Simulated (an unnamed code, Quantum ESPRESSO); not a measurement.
# 1T-SrCl2, 1 layer in a field-effect set-up, part 2 of 7

Aim: where the induced charge goes and how the bands change when 1T-SrCl2, 1 layer is doped by a gate.

Quantum ESPRESSO 7.5; plane-wave DFT, PBE, PseudoDojo norm-conserving pseudopotentials; geometry by the unnamed code with PAW datasets.

So far: Starting point; Relaxation with the unnamed code.

## 3. SCF with pw.x: neutral sheet, no gate

The neutral sheet is the reference for densities and bands.

Level of this step: plane-wave DFT, PBE, PseudoDojo norm-conserving pseudopotentials (Quantum ESPRESSO 7.5).

File g0.in:

```
&control
  prefix = 'g0'
  outdir = './out'
  pseudo_dir = './pseudo'
  calculation = 'scf'
  tprnfor = .true.
  tefield = .true.
  dipfield = .true.
/
&system
  ibrav = 0
  nat = 3
  ntyp = 2
  ecutwfc = 56
  ecutrho = 224
  occupations = 'smearing'
  smearing = 'fd'
  degauss = 0.004
  edir = 3
  emaxpos = 0.215711
  eopreg = 0.01
  eamp = 0.0
  nbnd = 18
/
&electrons
  conv_thr = 1e-07
  mixing_beta = 0.4
  electron_maxstep = 120
  mixing_mode = 'local-TF'
/
ATOMIC_SPECIES
  Cl  35.4500  Cl.dojo-sr-pbe-0.4.1-standard.upf
  Sr  87.6200  Sr.dojo-sr-pbe-0.4.1-standard.upf
CELL_PARAMETERS angstrom
  4.44633649874374 0.00000000000000 0.00000000000000
  -2.22316824937187 3.85064036168603 -0.00000000000000
  0.00000000000000 0.00000000000000 25.47084691020000
ATOMIC_POSITIONS crystal
  Cl  0.666666666667 0.333333333333 0.444946819158
  Sr  -0.000000000000 -0.000000000000 0.499999997951
  Cl  0.333333333333 0.666666666667 0.555053182891
K_POINTS automatic
  12 12 1 0 0 0
```

On the command line:

```console
$ OMP_NUM_THREADS=1 mpirun -n 4 pw.x -nk 4 -in g0.in > g0.out
```

The program printed:

```text
Program PWSCF v.7.5 starts
[citation notice left out]

     Parallel version (MPI & OpenMP), running on       4 processor cores
     Number of MPI processes:                 4
     Threads/MPI process:                     1

     MPI processes distributed on     1 nodes
[...]
Current dimensions of program PWSCF are:
     Max number of different atomic species (ntypx) = 10
     Max number of k-points (npk) =  40000
     Max angular momentum in pseudopotentials (lmaxx) =  4
     Presently no symmetry can be used with electric field

     K-points division:     npool     =       4
     Subspace diagonalization in iterative solution of the eigenvalue problem:
     a serial algorithm will be used

     G-vector sticks info
     --------------------
     sticks:   dense  smooth     PW     G-vecs:    dense   smooth      PW
     Sum        1075    1075    313               166195   166195   27427

     Using Slab Decomposition

     bravais-lattice index     =            0
     lattice parameter (alat)  =       8.4024  a.u.
     unit-cell volume          =    2942.8984 (a.u.)^3
     number of atoms/cell      =            3
     number of atomic types    =            2
     number of electrons       =        24.00
     number of Kohn-Sham states=           18
     kinetic-energy cutoff     =      56.0000  Ry
     charge density cutoff     =     224.0000  Ry
     scf convergence threshold =      1.0E-07
     mixing beta               =       0.4000
     number of iterations used =            8  local-TF  mixing
     Exchange-correlation= PBE
                           (   1   4   3   4   0   0   0)

     celldm(1)=   8.402358  celldm(2)=   0.000000  celldm(3)=   0.000000
     celldm(4)=   0.000000  celldm(5)=   0.000000  celldm(6)=   0.000000

     crystal axes: (cart. coord. in units of alat)
               a(1) = (   1.000000   0.000000   0.000000 )
               a(2) = (  -0.500000   0.866025  -0.000000 )
               a(3) = (   0.000000   0.000000   5.728502 )

     reciprocal axes: (cart. coord. in units 2 pi/alat)
               b(1) = (  1.000000  0.577350 -0.000000 )
               b(2) = (  0.000000  1.154701  0.000000 )
               b(3) = ( -0.000000  0.000000  0.174566 )

     PseudoPot. # 1 for Cl read from file:
     ./pseudo/Cl.dojo-sr-pbe-0.4.1-standard.upf
     Pseudo is Norm-conserving + core correction, Zval =  7.0
     Generated using ONCVPSP code by D. R. Hamann
     Using radial grid of 1028 points,  6 beta functions with:
                l(1) =   0
                l(2) =   0
                l(3) =   1
                l(4) =   1
                l(5) =   2
                l(6) =   2

     PseudoPot. # 2 for Sr read from file:
     ./pseudo/Sr.dojo-sr-pbe-0.4.1-standard.upf
     Pseudo is Norm-conserving + core correction, Zval = 10.0
     Generated using ONCVPSP code by D. R. Hamann
     Using radial grid of 1834 points,  6 beta functions with:
                l(1) =   0
                l(2) =   0
                l(3) =   1
                l(4) =   1
                l(5) =   2
                l(6) =   2

     atomic species   valence    mass     pseudopotential
     Cl                7.00    35.45000     Cl( 1.00)
     Sr               10.00    87.62000     Sr( 1.00)

     No symmetry found

   Cartesian axes

     site n.     atom                  positions (alat units)
         1        Cl     tau(   1) = (   0.5000000   0.2886751   2.5488787  )
         2        Sr     tau(   2) = (   0.0000000   0.0000000   2.8642509  )
         3        Cl     tau(   3) = (  -0.0000000   0.5773503   3.1796232  )

     number of k points=    74  Fermi-Dirac smearing, width (Ry)=  0.0040
                       cart. coord. in units 2pi/alat
        k(    1) = (   0.0000000   0.0000000   0.0000000), wk =   0.0138889
        k(    2) = (   0.0000000   0.0962250   0.0000000), wk =   0.0277778
        k(    3) = (   0.0000000   0.1924501   0.0000000), wk =   0.0277778
        k(    4) = (   0.0000000   0.2886751   0.0000000), wk =   0.0277778
        k(    5) = (   0.0000000   0.3849002   0.0000000), wk =   0.0277778
        k(    6) = (   0.0000000   0.4811252   0.0000000), wk =   0.0277778
        k(    7) = (   0.0000000  -0.5773503   0.0000000), wk =   0.0138889
        k(    8) = (   0.0833333   0.0481125   0.0000000), wk =   0.0277778
        k(    9) = (   0.0833333   0.1443376   0.0000000), wk =   0.0277778
        k(   10) = (   0.0833333   0.2405626   0.0000000), wk =   0.0277778
[...]
k(   74) = (  -0.5000000  -0.8660254   0.0000000), wk =   0.0138889

     Dense  grid:   166195 G-vectors     FFT dimensions: (  45,  45, 240)

     Initial potential from superposition of free atoms

     starting charge      23.9916, renormalised to      24.0000

     negative rho (up, down):  1.004E-04 0.000E+00

     Adding external electric field

     Computed dipole along edir(3) :
        Dipole                0.0000 Ry au,          0.0000 Debye
        Dipole field          0.0000 Ry au,

        Potential amp.       -0.0000 Ry
        Total length         47.6516 bohr

     Starting wfcs are   13 randomized atomic wfcs +    5 random wfcs

     Self-consistent Calculation

     iteration #  1     ecut=    56.00 Ry     beta= 0.40
     Davidson diagonalization with overlap
     ethr =  1.00E-02,  avg # of iterations =  7.7

     Threshold (ethr) on eigenvalues was too large:
     Diagonalizing with lowered threshold

     Davidson diagonalization with overlap
     ethr =  4.52E-04,  avg # of iterations =  4.1

     Adding external electric field

     Computed dipole along edir(3) :
        Dipole               -0.0354 Ry au,         -0.0901 Debye
        Dipole field         -0.0002 Ry au,

        Potential amp.        0.0144 Ry
        Total length         47.6516 bohr

     total energy              =    -134.61331731 Ry
     estimated scf accuracy    <       0.10879721 Ry

     iteration #  2     ecut=    56.00 Ry     beta= 0.40
[...]
Dipole               -0.1448 Ry au,         -0.3682 Debye
[...]
total energy              =    -134.59349881 Ry
[...]
total energy              =    -134.60299774 Ry
     estimated scf accuracy    <       0.00119140 Ry

     iteration #  7     ecut=    56.00 Ry     beta= 0.40
[...]
negative rho (up, down):  6.306E-03 0.000E+00

[...]
Dipole               -0.1567 Ry au,         -0.3984 Debye
[...]
total energy              =    -134.60272606 Ry
     estimated scf accuracy    <       0.00096925 Ry

     iteration #  8     ecut=    56.00 Ry     beta= 0.40
[...]
negative rho (up, down):  2.688E-03 0.000E+00

[...]
Dipole               -0.1218 Ry au,         -0.3097 Debye
[...]
total energy              =    -134.60266068 Ry
     estimated scf accuracy    <       0.00047083 Ry

     iteration #  9     ecut=    56.00 Ry     beta= 0.40
[...]
c_bands:  1 eigenvalues not converged
[...]
negative rho (up, down):  1.363E-06 0.000E+00

[...]
Dipole               -0.0554 Ry au,         -0.1408 Debye
[...]
total energy              =    -134.60256155 Ry
     estimated scf accuracy    <       0.00021321 Ry

     iteration # 10     ecut=    56.00 Ry     beta= 0.40
[...]
negative rho (up, down):  1.144E-04 0.000E+00

[...]
Dipole               -0.0274 Ry au,         -0.0698 Debye
[...]
total energy              =    -134.60260513 Ry
     estimated scf accuracy    <       0.00013168 Ry

     iteration # 11     ecut=    56.00 Ry     beta= 0.40
[...]
negative rho (up, down):  2.002E-03 0.000E+00

[...]
Dipole               -0.0088 Ry au,         -0.0224 Debye
[...]
total energy              =    -134.60260843 Ry
     estimated scf accuracy    <       0.00009582 Ry

     iteration # 12     ecut=    56.00 Ry     beta= 0.40
[...]
c_bands:  1 eigenvalues not converged
     c_bands:  1 eigenvalues not converged
     c_bands:  1 eigenvalues not converged
[...]
negative rho (up, down):  9.326E-04 0.000E+00

[...]
Dipole               -0.0031 Ry au,         -0.0079 Debye
[...]
total energy              =    -134.60260437 Ry
     estimated scf accuracy    <       0.00003484 Ry

     iteration # 13     ecut=    56.00 Ry     beta= 0.40
[...]
negative rho (up, down):  6.068E-04 0.000E+00

[...]
Dipole               -0.0016 Ry au,         -0.0042 Debye
[...]
total energy              =    -134.60260239 Ry
     estimated scf accuracy    <       0.00000796 Ry

     iteration # 14     ecut=    56.00 Ry     beta= 0.40
[...]
negative rho (up, down):  5.466E-04 0.000E+00

[...]
Dipole               -0.0015 Ry au,         -0.0038 Debye
[...]
total energy              =    -134.60260587 Ry
     estimated scf accuracy    <       0.00000137 Ry

     iteration # 15     ecut=    56.00 Ry     beta= 0.40
[...]
negative rho (up, down):  7.814E-05 0.000E+00

[...]
Dipole                0.0001 Ry au,          0.0003 Debye
[...]
total energy              =    -134.60260464 Ry
     estimated scf accuracy    <       0.00000073 Ry

     iteration # 16     ecut=    56.00 Ry     beta= 0.40
[...]
negative rho (up, down):  4.623E-05 0.000E+00

[...]
Dipole                0.0000 Ry au,          0.0001 Debye
[...]
total energy              =    -134.60260453 Ry
     estimated scf accuracy    <       0.00000014 Ry

     iteration # 17     ecut=    56.00 Ry     beta= 0.40
[...]
Dipole                0.0001 Ry au,          0.0002 Debye
[...]
End of self-consistent calculation

          k = 0.0000 0.0000 0.0000 ( 20677 PWs)   bands (ev):

   -38.2467 -20.4797 -20.2096 -20.2096 -18.3190 -17.8197  -7.0687  -6.8576
    -6.8576  -6.0599  -6.0599  -5.9831  -0.1164   1.0220   1.0220   1.2156
     1.8099   2.0079

          k = 0.0000 0.0962 0.0000 ( 20747 PWs)   bands (ev):

   -38.2462 -20.4699 -20.2422 -20.2121 -18.2784 -17.8372  -7.0531  -6.8749
    -6.8420  -6.1265  -6.0811  -5.9566   0.0229   0.9219   1.1012   1.2491
     1.8229   2.0501

          k = 0.0000 0.1925 0.0000 ( 20739 PWs)   bands (ev):

   -38.2448 -20.4444 -20.3227 -20.2190 -18.1771 -17.8820  -7.0276  -6.9042
    -6.7986  -6.2762  -6.1388  -5.9088   0.3544   0.8123   1.3177   1.3258
     1.8099   2.2290

          k = 0.0000 0.2887 0.0000 ( 20777 PWs)   bands (ev):

   -38.2429 -20.4503 -20.3785 -20.2284 -18.0797 -17.9152  -7.0674  -6.8998
    -6.7361  -6.3826  -6.2185  -5.8961   0.4740   1.0681   1.4705   1.6592
     1.8139   2.5698

          k = 0.0000 0.3849 0.0000 ( 20791 PWs)   bands (ev):

   -38.2409 -20.5323 -20.3455 -20.2378 -18.0887 -17.8536  -7.1954  -6.8530
    -6.6660  -6.3682  -6.3035  -5.9465   0.3948   1.4950   1.6883   2.0204
     2.0399   3.0441

          k = 0.0000 0.4811 0.0000 ( 20822 PWs)   bands (ev):

   -38.2395 -20.5938 -20.3132 -20.2447 -18.1334 -17.7766  -7.3190  -6.7914
    -6.6011  -6.3779  -6.2886  -6.0446   0.3203   1.6166   2.1467   2.3560
     2.3691   3.2533

[...]
the Fermi energy is    -3.5494 ev

!    total energy              =    -134.60260468 Ry
     estimated scf accuracy    <       0.00000003 Ry
     smearing contrib. (-TS)   =       0.00000000 Ry
     internal energy E=F+TS    =    -134.60260468 Ry

     The total energy is F=E-TS. E is the sum of the following terms:
     one-electron contribution =    -696.38343824 Ry
     hartree contribution      =     349.48099962 Ry
     xc contribution           =     -34.80283446 Ry
     ewald contribution        =     247.10266841 Ry
     electric field correction =       0.00000000 Ry

     convergence has been achieved in  17 iterations

     Forces acting on atoms (cartesian axes, Ry/au):

     atom    1 type  1   force =     0.00000013   -0.00000031    0.00036112
     atom    2 type  2   force =     0.00000018   -0.00000012   -0.00000326
     atom    3 type  1   force =    -0.00000031    0.00000043   -0.00035786

     Total force =     0.000508     Total SCF correction =     0.000191
     SCF correction compared to forces is large: reduce conv_thr to get better values

[...]
=------------------------------------------------------------------------------=
   JOB DONE.
=------------------------------------------------------------------------------=
```

Read from the output:

| Quantity | Value |
| --- | --- |
| free energy | -1831.3617 eV |
| Fermi energy | -3.549 eV |
| dipole along the normal | 4.16e-5 e·Å |
| valence top, on the run's zero | -5.891 eV |
| conduction bottom, on the run's zero | -0.1164 eV |

The run needed 17 iterations to bring the estimated error under 1e-07 Ry.

## 4. Valence density

The density shows how far the electrons spill into the vacuum.

File g0.rho.in:

```
&inputpp
  prefix = 'g0'
  outdir = './out'
  filplot = 'g0.rho.dat'
  plot_num = 0
/
```

On the command line:

```console
$ OMP_NUM_THREADS=1 mpirun -n 4 pp.x -in g0.rho.in > g0.rho.out
```

The program printed:

```text
[banner, memory and clock lines left out]
Program POST-PROC v.7.5 starts

          URL

     ./out/g0.save/

     IMPORTANT: XC functional enforced from input :
     Exchange-correlation= PBE
                           (   1   4   3   4   0   0   0)
     Any further DFT definition will be discarded
     Please, verify this is what you really want

     Adding external electric field

     Computed dipole along edir(3) :
        Dipole                0.0001 Ry au,          0.0002 Debye
        Dipole field          0.0000 Ry au,

        Potential amp.       -0.0000 Ry
        Total length         47.6516 bohr

     Calling punch_plot, plot_num =   0
     Writing data to file  g0.rho.dat
     Message from routine chdens:
     namelist plot not found or invalid, exiting
```

Numbers from this step:

```
electrons by integration : 24.00 e
```

Mean over planes. Valence density, planar mean against z:

```
z (Å)  valence density, planar mean (e/Å³)
    8                               3.1e-5
    9                               7.9e-4
   10                               0.0212
   11                                0.266
   12                                0.316
   13                                0.393
   14                                0.301
   15                               0.0956
   16                              0.00368
   17                               1.4e-4
   18                               5.7e-6
```

Valence density in the ca plane at fractional y = 0.333, with atoms of Cl within 0.2 Å of it. It is the smooth field of the valence electrons, not physical close to the nuclei.

Values in e/Å³, 7 rows by 16 columns, each cell a mean:
```
0.0 0.0 0.0 0.0 0.0 0.0 0.1 0.5 0.2 0.0 0.0 0.0 0.0 0.0 0.0 0.0
0.0 0.0 0.0 0.0 0.0 0.0 0.6 1.4 0.5 0.0 0.0 0.0 0.0 0.0 0.0 0.0
0.0 0.0 0.0 0.0 0.0 0.0 0.7 1.2 0.6 0.0 0.0 0.0 0.0 0.0 0.0 0.0
0.0 0.0 0.0 0.0 0.0 0.0 0.2 0.9 0.3 0.0 0.0 0.0 0.0 0.0 0.0 0.0
0.0 0.0 0.0 0.0 0.0 0.0 0.0 0.1 0.1 0.1 0.1 0.0 0.0 0.0 0.0 0.0
0.0 0.0 0.0 0.0 0.0 0.0 0.0 0.0 0.1 0.2 0.2 0.0 0.0 0.0 0.0 0.0
0.0 0.0 0.0 0.0 0.0 0.0 0.0 0.1 0.1 0.1 0.1 0.0 0.0 0.0 0.0 0.0
```
Columns run along c (16.0 Å, from fractional 0.16 to 0.79 of the cell), rows up along a (4.4 Å). Atoms in or near the plane, at fractional coordinates: Cl at (0.44, 0.67).

## 5. Electrostatic potential

The neutral sheet's potential is written as the reference.

File g0.pot.in:

```
&inputpp
  prefix = 'g0'
  outdir = './out'
  filplot = 'g0.pot.dat'
  plot_num = 11
/
```

On the command line:

```console
$ OMP_NUM_THREADS=1 mpirun -n 4 pp.x -in g0.pot.in > g0.pot.out
```

(Continued in part 3 of 7.)

[Logs are printed without paths, hosts, clocks, repeated set-up lines and the standing remarks that a program may print on its own settings, such as how far it seeks lower states.]

[Hosts, paths, dates, database ids (printed as entryN), source tags and the programs' standing remarks are cut or masked in the printed files.]

[Maps of the electrostatic potential energy from the unnamed code leave out the sawtooth potential of an applied field or a dipole correction, so their vacuum need not be flat; planar profiles and work functions include it.]
